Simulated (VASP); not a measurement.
# Mg2ZnO3 (Cmc2_1) in VASP: density of states with PBE

Aim: the density of states of Mg2ZnO3 with PBE.

Everything below comes from runs of VASP 6.6.1. Logs are shortened: lines on timing, memory, paths and dates and some standing lists are left out, and cuts for length are marked.

## 1. The crystal as given

It takes space group Cmc2_1 (No. 36, orthorhombic). The conventional cell has a = 9.872 Å, b = 5.702 Å, c = 5.214 Å, α = 90.00°, β = 90.00°, γ = 90.00°. Around Mg (site symmetry 1) lie 4 O at 1.98 to 2.00 Å. Zn (site symmetry m) has 4 O at 2.01 to 2.02 Å as nearest neighbours. O (site symmetry 1) has 3 Mg at 1.99 to 2.00 Å and 1 Zn at 2.01 Å as nearest neighbours. Around O (site symmetry m) lie 2 Mg at 1.98 Å and 2 Zn at 2.01 to 2.02 Å.

The cell was built by a generator and needn't be a form met in nature.

## 2. Density of states, PBE

File POSCAR:

```
Mg2ZnO3
1.0
    4.9361200000     -2.8509400000      0.0000000000
    4.9361200000      2.8509400000      0.0000000000
    0.0000000000      0.0000000000      5.2144700000
Mg Zn O
4 2 6
Direct
    0.8341610000      0.4988120000      0.4995100000
    0.4988120000      0.8341610000      0.9995100000
    0.1658390000      0.5011880000      0.9995100000
    0.5011880000      0.1658390000      0.4995100000
    0.1679180000      0.8320820000      0.4964930000
    0.8320820000      0.1679180000      0.9964930000
    0.5045570000      0.8324910000      0.3823090000
    0.1675090000      0.4954430000      0.3823090000
    0.8313330000      0.1686670000      0.3848060000
    0.8324910000      0.5045570000      0.8823090000
    0.4954430000      0.1675090000      0.8823090000
    0.1686670000      0.8313330000      0.8848060000
```

File INCAR.step1:

```
PREC = Accurate ; ENCUT = 520
EDIFF = 1E-6 ; ISMEAR = 0
SIGMA = 0.03 ; LREAL = False
LASPH = True ; NELM = 100
ALGO = Fast ; ISIF = 2
LWAVE = False ; LCHARG = True
GGA = PE ; KPAR = 4
```

File KPOINTS.step1:

```
regular mesh
0
Gamma
  6 6 6
```

File INCAR.step2:

```
PREC = Accurate ; ENCUT = 520
EDIFF = 1E-6 ; ISMEAR = -5
SIGMA = 0.03 ; LREAL = False
LASPH = True ; NELM = 100
ALGO = Fast ; ISIF = 2
LWAVE = False ; LCHARG = False
GGA = PE ; LORBIT = 11
KPAR = 4 ; NEDOS = 2001
ICHARG = 11
```

File KPOINTS.step2:

```
regular mesh
0
Gamma
  9 9 9
```

Potentials or basis: VASP PAW PBE potentials, release 64 (Mg, Zn, O).

Launch:

```
$ cat potpaw_PBE.64/Mg/POTCAR potpaw_PBE.64/Zn/POTCAR potpaw_PBE.64/O/POTCAR > POTCAR
$ cp INCAR.step1 INCAR
$ cp KPOINTS.step1 KPOINTS
$ mpirun -np 4 vasp_std > vasp.out
$ cp INCAR.step2 INCAR
$ cp KPOINTS.step2 KPOINTS
$ mpirun -np 4 vasp_std > vasp.out
```

OUTCAR:

```text
PREC = Accurate
   ENCUT = 520
   EDIFF = 1E-6
   ISMEAR = -5
   LREAL = False
   LASPH = True
   NELM = 100
   ISIF = 2
   GGA = PE
   LORBIT = 11
   ICHARG = 11

 ion  position               nearest neighbor table
   1  0.834  0.499  0.500-   9 1.98   8 1.99   7 1.99  10 2.00   6 3.21   3 3.22   3 3.22   2 3.23
                             2 3.23   6 3.23   4 3.29   5 3.29   5 3.29   5 3.29   4 3.29   4 3.29
   2  0.499  0.834  1.000-  12 1.98  11 1.99  10 1.99   7 2.00   5 3.21   4 3.22   4 3.22   1 3.23
                             1 3.23   5 3.23   3 3.29   6 3.29   6 3.29   6 3.29   3 3.29   3 3.29
   3  0.166  0.501  1.000-  12 1.98  10 1.99  11 1.99   8 2.00   5 3.21   1 3.22   1 3.22   4 3.23
                             4 3.23   5 3.23   2 3.29   6 3.29   6 3.29   6 3.29   2 3.29   2 3.29
   4  0.501  0.166  0.500-   9 1.98   7 1.99   8 1.99  11 2.00   6 3.21   2 3.22   2 3.22   3 3.23
                             3 3.23   6 3.23   1 3.29   5 3.29   5 3.29   5 3.29   1 3.29   1 3.29
   5  0.168  0.832  0.496-   9 2.01   8 2.01   7 2.01  12 2.02   2 3.21   3 3.21   2 3.23   3 3.23
                             1 3.29   4 3.29   1 3.29   4 3.29   1 3.29   4 3.29
   6  0.832  0.168  0.996-  12 2.01  11 2.01  10 2.01   9 2.02   1 3.21   4 3.21   1 3.23   4 3.23
                             2 3.29   3 3.29   3 3.29   2 3.29   3 3.29   2 3.29
   7  0.505  0.832  0.382-   4 1.99   1 1.99   2 2.00   5 2.01
   8  0.168  0.495  0.382-   1 1.99   4 1.99   3 2.00   5 2.01
   9  0.831  0.169  0.385-   1 1.98   4 1.98   5 2.01   6 2.02
  10  0.832  0.505  0.882-   3 1.99   2 1.99   1 2.00   6 2.01
  11  0.495  0.168  0.882-   2 1.99   3 1.99   4 2.00   6 2.01
  12  0.169  0.831  0.885-   2 1.98   3 1.98   6 2.01   5 2.02

  LATTYP: Found a base centered orthorhombic cell.
 ALAT       =     5.7018800000
 B/A-ratio  =     1.7314008713
 C/A-ratio  =     0.9145176679

  Lattice vectors:

 A1 = (  -4.9361200000,  -2.8509400000,   0.0000000000)
 A2 = (   4.9361200000,  -2.8509400000,   0.0000000000)
 A3 = (   0.0000000000,   0.0000000000,   5.2144700000)

Analysis of symmetry for initial positions (statically):
=====================================================================
 Subroutine PRICEL returns:
 Original cell was already a primitive cell.

 Routine SETGRP: Setting up the symmetry group for a
 base centered orthorhombic supercell.

 Subroutine GETGRP returns: Found  4 space group operations
 (whereof  2 operations were pure point group operations)
 out of a pool of  8 trial point group operations.

The static configuration has the point symmetry C_1h.
 The point group associated with its full space group is C_2v.

Analysis of symmetry for dynamics (positions and initial velocities):
=====================================================================
 Subroutine PRICEL returns:
 Original cell was already a primitive cell.

 Routine SETGRP: Setting up the symmetry group for a
 base centered orthorhombic supercell.

 Subroutine GETGRP returns: Found  4 space group operations
 (whereof  2 operations were pure point group operations)
 out of a pool of  8 trial point group operations.

The dynamic configuration has the point symmetry C_1h.
 The point group associated with its full space group is C_2v.

 Subroutine INISYM returns: Found  4 space group operations
 (whereof  2 operations are pure point group operations),
 and found     1 'primitive' translations

----------------------------------------------------------------------------------------

                                     Primitive cell

  volume of cell :     146.7621

  direct lattice vectors                    reciprocal lattice vectors
     4.936120000 -2.850940000  0.000000000     0.101294134 -0.175380752  0.000000000
     4.936120000  2.850940000  0.000000000     0.101294134  0.175380752  0.000000000
     0.000000000  0.000000000  5.214470000     0.000000000  0.000000000  0.191774044

  length of vectors
     5.700275391  5.700275391  5.214470000     0.202531256  0.202531256  0.191774044

  position of ions in fractional coordinates (direct lattice)
     0.834161000  0.498812000  0.499510000
     0.498812000  0.834161000  0.999510000
     0.165839000  0.501188000  0.999510000
     0.501188000  0.165839000  0.499510000
     0.167918000  0.832082000  0.496493000
     0.832082000  0.167918000  0.996493000
     0.504557000  0.832491000  0.382309000
     0.167509000  0.495443000  0.382309000
     0.831333000  0.168667000  0.384806000
     0.832491000  0.504557000  0.882309000
     0.495443000  0.167509000  0.882309000
     0.168667000  0.831333000  0.884806000

  ion indices of the primitive-cell ions
   primitive index   ion index
                 1           1
                 2           2
                 3           3
                 4           4
                 5           5
                 6           6
                 7           7
                 8           8
                 9           9
                10          10
                11          11
                12          12

----------------------------------------------------------------------------------------

 KPOINTS: regular mesh

Automatic generation of k-mesh.
 Grid dimensions read from file:
 generate k-points for:    9    9    9

 Generating k-lattice:

  Cartesian coordinates                     Fractional coordinates (reciprocal lattice)
     0.011254904 -0.019486750  0.000000000     0.111111111  0.000000000  0.000000000
     0.011254904  0.019486750  0.000000000     0.000000000  0.111111111  0.000000000
     0.000000000  0.000000000  0.021308227     0.000000000  0.000000000  0.111111111

  Length of vectors
     0.022503473  0.022503473  0.021308227

  Shift w.r.t. Gamma in fractional coordinates (k-lattice)
     0.000000000  0.000000000  0.000000000

 TETIRR: Found   1097 inequivalent tetrahedra from     4374

 Subroutine IBZKPT returns following result:
 ===========================================

 Found    125 irreducible k-points:

 Following reciprocal coordinates:
            Coordinates               Weight
  0.000000  0.000000  0.000000      1.000000
  0.111111 -0.000000  0.000000      4.000000
  0.222222  0.000000  0.000000      4.000000
  0.333333  0.000000  0.000000      4.000000
  0.444444  0.000000  0.000000      4.000000
  0.111111  0.111111  0.000000      2.000000
[... 16 lines left out ...]
 -0.333333  0.333333  0.000000      2.000000
  0.444444  0.444444  0.000000      2.000000
 [... further k-points ...]
   k-points           NKPTS =    125   k-points in BZ     NKDIM =    125   number of bands    NBANDS=     41
   number of dos      NEDOS =   2001   number of ions     NIONS =     12
   total plane-waves  NPLWV =  70560
   dimension x,y,z NGX =    42 NGY =   42 NGZ =   40
   dimension x,y,z NGXF=    84 NGYF=   84 NGZF=   80
   ions per type =               4   2   6
   NGX,Y,Z   is equivalent  to a cutoff of  12.25, 12.25, 12.75 a.u.
   NGXF,Y,Z  is equivalent  to a cutoff of  24.50, 24.50, 25.51 a.u.
 SYSTEM =  unknown system
   PREC   = accura    normal or accurate (medium, high low for compatibility)
   ISTART =      0    job   : 0-new  1-cont  2-samecut
   ICHARG =     11    charge: 1-file 2-atom 10-const
   ISPIN  =      1    spin polarized calculation?
   LNONCOLLINEAR =      F non collinear calculations
   LSORBIT =      F    spin-orbit coupling
   LASPH  =      T    aspherical Exc in radial PAW
   ENCUT  =  520.0 eV  38.22 Ry    6.18 a.u.  10.60 10.60  9.70*2*pi/ulx,y,z
   NELM   =    100;   NELMIN=  2; NELMDL=  0     # of ELM steps
   EDIFF  = 0.1E-05   stopping-criterion for ELM
   LREAL  =      F    real-space projection
   EDIFFG = 0.1E-04   stopping-criterion for IOM
   NSW    =      0    number of steps for IOM
   IBRION =     -1    ionic relax: 0-MD 1-quasi-New 2-CG
   NFREE  =      0    steps in history (QN), initial steepest desc. (CG)
   ISIF   =      2    stress and relaxation
   ISYM   =      2    0-nonsym 1-usesym 2-fastsym
   POTIM  = 0.5000    time-step for ionic-motion
   TEBEG  =    0.0;   TEEND  =   0.0 temperature during run
   PSTRESS=    0.0 pullay stress
   NELECT =      68.0000    total number of electrons
   NUPDOWN=      -1.0000    fix difference up-down
   EMIN   =  10.00;   EMAX   =-10.00  energy-range for DOS
   EFERMI =   0.00;   METHOD = LEGACY
   ISMEAR =    -5;   SIGMA  =   0.03  broadening in eV -4-tet -1-fermi 0-gaus
   EFERMI_NEDOS =   21; number of points for ismear=-14 and -15
   IALGO  =     68    algorithm
   IMIX   =      4    mixing-type and parameters
     AMIX     =   0.40;   BMIX     =  1.00
     AMIX_MAG =   1.60;   BMIX_MAG =  1.00
  volume/ion in A,a.u.               =      12.23        82.53
  Fermi-wavevector in a.u.,A,eV,Ry     =   1.266795  2.393896 21.834230  1.604771
  Thomas-Fermi vector in A             =   2.399977
   LORBIT       =     11    0 simple, 1 ext, 2 COOP (PROOUT), +10 PAW based schemes
   GGA     = PE    functional components
   LHFCALC =     F    Hartree Fock is set to
   AEXX    =    0.0000 exact exchange contribution
   IVDW    =     0    specifies the selected vdW correction
   LEPSILON=     F    determine dielectric tensor
   LRPA    =     F    only Hartree local field effects (RPA)
 non-spin polarized calculation
 RMM-DIIS sequential band-by-band and
 Fermi weights with tetrahedron method with Bloechl corrections
  energy-cutoff  :      520.00
  volume of cell :      146.76
 maximum number of plane-waves:      3981

 number of electron      68.0000035 magnetization

 Free energy of the ion-electron system (eV)
  ---------------------------------------------------
  ext. energy  EPLUGINS =         0.00000000
  ---------------------------------------------------
  free energy    TOTEN  =       -65.01431675 eV

  energy without entropy =      -65.01431675  energy(sigma->0) =      -65.01431675

 E-fermi :   0.8588     XC(G=0):  -9.9770

 val. band max:        0.8465241812   @ k =   0.0000   0.0000   0.0000
 cond. band min:       3.3460426180   @ k =   0.0000   0.0000   0.0000
 fundamental gap:      2.4995184369
 Fermi energy:         0.8588143256

 k-point     1 :       0.0000    0.0000    0.0000
  band No.  band energies     occupation
      1     -15.7701      2.00000
      2     -15.1190      2.00000
      3     -15.0308      2.00000
      4     -14.9908      2.00000
      5     -14.9416      2.00000
      6     -14.9381      2.00000
[... 33 lines left out ...]
     40       9.2069      0.00000
     41       9.6627      0.00000

 k-point     2 :       0.1111   -0.0000    0.0000
  band No.  band energies     occupation
      1     -15.7500      2.00000
      2     -15.1250      2.00000
      3     -15.0495      2.00000
      4     -15.0002      2.00000
      5     -14.9609      2.00000
      6     -14.9070      2.00000
[... 962 lines left out ...]
      1     -15.5051      2.00000
      2     -15.3315      2.00000
      3     -15.1584      2.00000
      4     -14.9812      2.00000
      5     -14.9264      2.00000
      6     -14.9060      2.00000
[... 33 lines left out ...]
     40       9.3779      0.00000
     41      10.3551      0.00000

 [... further k-points ...]

------------------------ aborting loop because EDIFF is reached ----------------------------------------

  FORCE on cell =-STRESS in cart. coord.  units (eV):
  Direction    XX          YY          ZZ          XY          YZ          ZX
  --------------------------------------------------------------------------------------
  -------------------------------------------------------------------------------------
  Total        0.0793254      0.0172486     -0.0133578      0.0000000      0.0000000      0.0000000
  in kB        0.8659819      0.1882998     -0.1458245      0.0000000      0.0000000      0.0000000
  external PRESSURE =       0.3028191 kB  Pullay stress =       0.0000000 kB

 VOLUME and BASIS-vectors are now :
 -----------------------------------------------------------------------------
  energy-cutoff  :      520.00
  volume of cell :      146.76
      direct lattice vectors                 reciprocal lattice vectors
     4.936120000 -2.850940000  0.000000000     0.101294134 -0.175380752  0.000000000
     4.936120000  2.850940000  0.000000000     0.101294134  0.175380752  0.000000000
     0.000000000  0.000000000  5.214470000     0.000000000  0.000000000  0.191774044

 POSITION                                       TOTAL-FORCE (eV/Angst)
 -----------------------------------------------------------------------------------
      6.57971     -0.95606      2.60468        -0.004305     -0.002544     -0.008757
      6.57971      0.95606      5.21191        -0.004305      0.002544     -0.008757
      3.29253      0.95606      5.21191         0.004305      0.002544     -0.008757
      3.29253     -0.95606      2.60468         0.004305     -0.002544     -0.008757
      4.93612      1.89349      2.58895         0.000000     -0.002592      0.005116
      4.93612     -1.89349      5.19618         0.000000      0.002592      0.005116
      6.59983      0.93492      1.99354         0.004490     -0.003656      0.003586
      3.27241      0.93492      1.99354        -0.004490     -0.003656      0.003586
      4.93612     -1.88922      2.00656         0.000000      0.001003      0.005226
      6.59983     -0.93492      4.60077         0.004490      0.003656      0.003586
      3.27241     -0.93492      4.60077        -0.004490      0.003656      0.003586
      4.93612      1.88922      4.61379         0.000000     -0.001003      0.005226
 -----------------------------------------------------------------------------------
    total drift:                                0.000001     -0.000000     -0.002703

  FREE ENERGIE OF THE ION-ELECTRON SYSTEM (eV)
  ---------------------------------------------------
  free  energy   TOTEN  =       -65.0143167452 eV

  energy  without entropy=      -65.0143167452  energy(sigma->0) =      -65.01431675

 total charge

# of ion       s       p       d       tot
------------------------------------------
    1        0.163   0.182   0.076   0.421
    2        0.163   0.182   0.076   0.421
    3        0.163   0.182   0.076   0.421
    4        0.163   0.182   0.076   0.421
    5        0.448   0.461   9.885  10.793
    6        0.448   0.461   9.885  10.793
    7        1.545   3.513   0.000   5.059
    8        1.545   3.513   0.000   5.059
    9        1.547   3.489   0.000   5.036
   10        1.545   3.513   0.000   5.059
   11        1.545   3.513   0.000   5.059
   12        1.547   3.489   0.000   5.036
--------------------------------------------------
tot         10.825  22.679  20.074  53.578
```

It took 4.6 min on 4 MPI ranks of Intel Xeon Platinum 8488C (Sapphire Rapids), shared host; peak memory 0.69 GiB.

Results:

| Item | Value |
| --- | --- |
| Valence electrons inside the program's atomic spheres | Mg 0.42; Zn 10.79; O 5.06, 5.04 |

States per cell in windows of 1 eV (zero at the valence-band top; states under -8 eV left out):
| from (eV) | total | Zn5_d | Zn6_d | O9_p | O12_p | O7_p | O8_p |
| --- | --- | --- | --- | --- | --- | --- | --- |
| -8.0 | 0.00 | 0.00 | 0.00 | 0.00 | 0.00 | 0.00 | 0.00 |
| -7.0 | 0.00 | 0.00 | 0.00 | 0.00 | 0.00 | 0.00 | 0.00 |
| -6.0 | 0.00 | 0.00 | 0.00 | 0.00 | 0.00 | 0.00 | 0.00 |
| -5.0 | 14.84 | 5.22 | 5.22 | 0.57 | 0.57 | 0.25 | 0.25 |
| -4.0 | 9.24 | 2.68 | 2.68 | 0.30 | 0.30 | 0.29 | 0.29 |
| -3.0 | 7.87 | 0.61 | 0.61 | 0.42 | 0.42 | 0.63 | 0.63 |
| -2.0 | 11.31 | 0.45 | 0.45 | 0.87 | 0.87 | 1.16 | 1.16 |
| -1.0 | 12.32 | 0.85 | 0.85 | 1.31 | 1.31 | 1.15 | 1.15 |
| 0.0 | 0.00 | 0.00 | 0.00 | 0.00 | 0.00 | 0.00 | 0.00 |
| 1.0 | 0.00 | 0.00 | 0.00 | 0.00 | 0.00 | 0.00 | 0.00 |
| 2.0 | 0.04 | 0.00 | 0.00 | 0.00 | 0.00 | 0.00 | 0.00 |
| 3.0 | 0.35 | 0.00 | 0.00 | 0.01 | 0.01 | 0.01 | 0.01 |
| 4.0 | 0.91 | 0.00 | 0.00 | 0.03 | 0.03 | 0.03 | 0.03 |
| 5.0 | 1.33 | 0.00 | 0.00 | 0.06 | 0.06 | 0.04 | 0.04 |
| 6.0 | 3.01 | 0.01 | 0.01 | 0.12 | 0.12 | 0.08 | 0.08 |
| 7.0 | 4.55 | 0.05 | 0.05 | 0.13 | 0.13 | 0.12 | 0.12 |
